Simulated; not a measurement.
# AgI (zincblende) under strain

AgI (zincblende), relaxed with r2SCAN in a PAW code. The symmetry is F-43m (No. 216, cubic); a = 6.577 Å in the conventional setting, 35.57 Å³ an atom. Ag is surrounded by 4 I at 2.85 Å; I is surrounded by 4 Ag at 2.85 Å.

The axes x, y and z are those of this cell:
```
CELL_PARAMETERS angstrom
0.00000 3.28857 3.28857
3.28857 0.00000 3.28857
3.28857 3.28857 0.00000
ATOMIC_POSITIONS crystal
Ag 0.00000 0.00000 0.00000
I 0.25000 0.25000 0.25000
```

Unstrained: PBE gives a direct gap of 1.341 eV at Γ. The r2SCAN gap is direct at Γ: 1.823 eV. HSE06 gives a direct gap of 2.506 eV at Γ. Meshes: PBE 6×6×6, r2SCAN 6×6×6, HSE06 4×4×4. Strains are changes of length per length. After each strain the atoms were relaxed again with r2SCAN within the symmetry that the strain leaves, so tilts or polar shifts that break it weren't tested; points keep the names that they have in the unstrained zone. No spin polarisation and no zero-point or thermal motion.

Changes of the least gap in eV (an overlap counts as a negative gap):

| strain | volume change (%) | space group | PBE | r2SCAN | HSE06 | energy rise, r2SCAN (meV/atom) |
| --- | --- | --- | --- | --- | --- | --- |
| isotropic +2.65 % on every length | +8.2 | F-43m | +0.008 | +0.008 | +0.016 | 18.3 |
| uniaxial -4.07 % along [111] | -4.1 | R3m | -0.009 | -0.007 | -0.021 | 7.3 |

Isotropic +2.65 % on every length. HSE06: the gap goes from 2.506 to 2.522 eV (+0.016 eV). Stress change with r2SCAN, compression positive: xx -1.85, yy -1.85, zz -1.85 GPa. For HSE06, dE_g/d ln V = 0.2 eV over this step.

Uniaxial -4.07 % along [111], other directions held. HSE06: the gap goes from 2.506 to 2.485 eV (-0.021 eV); least and direct gap lie within 0.04 eV, so its kind isn't settled. Stress change with r2SCAN, compression positive: xx +1.29, yy +1.29, zz +1.29, xy +0.17, xz +0.17, yz +0.17 GPa.

Spin-orbit coupling is left out, which matters wherever the heavy atoms make up the band edges.

The meshes of the hybrids are coarse, so their gaps aren't converged to the digits shown.

Wall times with 2 atoms in the input: PBE single point (3 runs), 3.6 to 6.7 s each; r2SCAN single point (3 runs), 7.7 to 13 s each; HSE06 single point (3 runs), 62 s to 1.7 min each. They ran on 2 to 4 threads of Arm Neoverse N1 (where recorded). Launch command of the longest: `dft run input.yaml --threads 4 --pin off --max-ram 3686MiB --backend cpu --events-out ev --progress --plain --runs-dir out`. This isn't a like-for-like benchmark. Some hosts were shared, and the program was a development build.
